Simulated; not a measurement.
```yaml
crystal:
  lattice:
    - [3.4663440693, 0.0, 0.0]
    - [0.0, 3.4663440693, 0.0]
    - [0.0, 0.0, 3.4663440693]
  atoms:
    - { symbol: Hf, position: [0.0, 0.0, 0.0] }
    - { symbol: Hg, position: [0.5, 0.5, 0.5] }
basis:
  ecutwfc: 420
  ecutrho_ratio: 4
kpoints:
  mp_grid: { grid: [10, 10, 10] }
hamiltonian:
  xc: pbesol
scf:
  occupations: { method: gaussian, width: 0.05 }
output:
  forces: true
  stress: true
  eigenvalues: true
```

**Question.** What does this input ask for?

**Answer.** It asks for a single-point calculation of HfHg with PBEsol (scalar-relativistic), a cutoff of 420 eV (density cutoff 4 times that), a Γ-centred 10×10×10 mesh and Gaussian smearing of 0.05 eV, without spin polarisation. Forces, stress and eigenvalues are wanted.

**Question.** How large is the problem?

**Answer.** 46 valence electrons, 799 plane waves at Γ, 48 symmetry operations and 56 irreducible k-points; it took 7 SCF iterations in all.

The cell came from substitution into a structure type; whether the compound takes it is for experiment to say.

The PBEsol single point behind this (2 atoms in its input) took 2 s of wall time on 4 threads (processor not recorded). The program was a development build.
